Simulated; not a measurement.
Input

```yaml
crystal:
  lattice:
    - [-1.6301190851, 1.6301190851, 1.6301190851]
    - [1.6301190851, -1.6301190851, 1.6301190851]
    - [1.6301190851, 1.6301190851, -1.6301190851]
  atoms:
    - { symbol: Ti, position: [0.0, 0.0, 0.0] }
hamiltonian:
  xc: pbe
  pseudopotentials:
    kind: paw
    paw:
      Ti: "pseudopotentials/Ti.paw"
basis:
  ecutwfc: 420
  fft_grid_basis: typed
kpoints:
  mp_grid: { grid: [22, 22, 22], shift: [0, 0, 0] }
magnetization:
  spin_polarized: false
scf:
  occupations: { method: fermi_dirac, width: 0.1 }
```

and its output:

```
Engine: dft, x86_64-unknown-linux-gnu
Pseudopotentials: kind: paw
Pseudopotential: Ti, paw, valence charge 12, recommended cutoff 420 eV (normal) 
Functional definition: PBE
  parameter kappa = 0.804
  parameter beta = 0.06672455060314922
  exchange = pbe_x(kappa = kappa, mu = beta*pi^2/3)
  correlation = pbe_c(beta = beta)
Crystal: 1 atoms, lattice volume = 17.327 Å³
Basis set: ecut = 420 eV, 321 PW (Γ)
Bands: 10, of which v1, the nominal top of the filled ones, is band 6 counted from 1 (5 counted from 0)
Symmetry: 48 space group operations
Space group: Im-3m (ITA 229), of the structure as read, at distance tolerance 2.6e-5 Å
k-points: 328 of 10648
Non-local potential: Ti, projectors of the file, l = 0: 3, l = 1: 2, l = 2: 3, l = 3: 1
PAW form: soft (Blöchl's): semilocal exchange-correlation on the pseudo side does not see the compensation charge
PAW one-centre angular grid: Ti, 590 points (default); XC on 64 Gauss nodes
Initial density: superposition of atomic densities (neutral atoms: chi_scale 0, normalization atom), corrected by the library's trained network
Initial wavefunctions: pseudopotential atomic-orbital guess
Functional: x = pbe(κ = 0.804, μ = 0.2195149727645171), c = pbe(β = 0.06672455060314922)
SCF iter   1: F=—  HF=-2499.594027 eV  |F-HF|=—  |Δ(HF+E_count)|=         —  Δρ=2.23e-3  dr2=7.77e-4  ethr=1.77e-3  ⟨swp⟩=4.4  Hψ=17383  notcnv=0
SCF iter   2: F=—  HF=-2499.593788 eV  |F-HF|=—  |Δ(HF+E_count)|=   2.40e-4  Δρ=1.15e-3  dr2=1.09e-4  ethr=6.48e-6  ⟨swp⟩=2.0  Hψ=7599  notcnv=0
SCF iter   3: F=—  HF=-2499.593776 eV  |F-HF|=—  |Δ(HF+E_count)|=   1.15e-5  Δρ=4.86e-4  dr2=1.15e-5  ethr=9.10e-7  ⟨swp⟩=2.4  Hψ=5185  notcnv=0
SCF iter   4: F=—  HF=-2499.593793 eV  |F-HF|=—  |Δ(HF+E_count)|=   1.65e-5  Δρ=7.97e-5  dr2=4.15e-7  ethr=9.54e-8  ⟨swp⟩=2.3  Hψ=4336  notcnv=0
iter 5 did not close the SCF: its close was put off for the readings that it lacked (scf_convergence_deferred on its scf_iter line)
SCF iter   5: F=-2499.593793 eV  HF=-2499.593793 eV  |F-HF|=1.97e-9  |Δ(HF+E_count)|=   5.16e-7  Δρ=6.49e-6  dr2=5.73e-9  ethr=3.46e-9  ⟨swp⟩=2.0  Hψ=3989  notcnv=0
SCF iter   6: F=-2499.593793 eV  HF=-2499.593793 eV  |F-HF|=1.33e-10  |Δ(HF+E_count)|=  4.99e-10  Δρ=1.11e-6  dr2=2.33e-10  ethr=4.77e-11  ⟨swp⟩=1.0  Hψ=9918  notcnv=0
SCF 1 converged in 6 iterations: F = -2499.593793 eV  dr2 = 2.33e-10
SCF converged after 6 iterations
Free energy (F): -2499.593793 eV
Harris-Foulkes:  -2499.593793 eV  (|F-HF|=1.33e-10)
Internal energy: -2499.516948 eV  (E = F + TS)
E sigma→0 (E₀):  -2499.555371 eV
Entropy (-TS):   -0.076845 eV (-76.845 meV/atom)
Fermi energy:    13.165379 eV
--- Per-component energies (eV) ---
  E_band       = -156.159492
  E_kinetic    = 272.729947
  E_local      = -812.100137  (includes V_loc(G=0)·N_el)
  E_nonlocal   = 8.422990
  E_hartree    = 333.945332
  E_xc         = -97.430922
  E_vxc        = -121.892459  (∫ρ·V_xc dr)
  E_paw        = -1047.787129  (= ΣΔE_a)
  E_vpaw       = -171.211131  (= ΣTr[D̂ρ^β])
  E_aug_tail   = 0.000122  (compensation charges beyond the density's cutoff)
  E_ewald      = -1157.297151
  E_smearing   = -0.076845  (= −TS)
  E_closure    = 0.000000  (closes the sum)
  Σ components = -2499.593793   (vs F -2499.593793, Δ=0.00e0)
```

Time and hardware: the run behind this took 3.2 s of wall time on one thread (processor not recorded). The program was a development build.
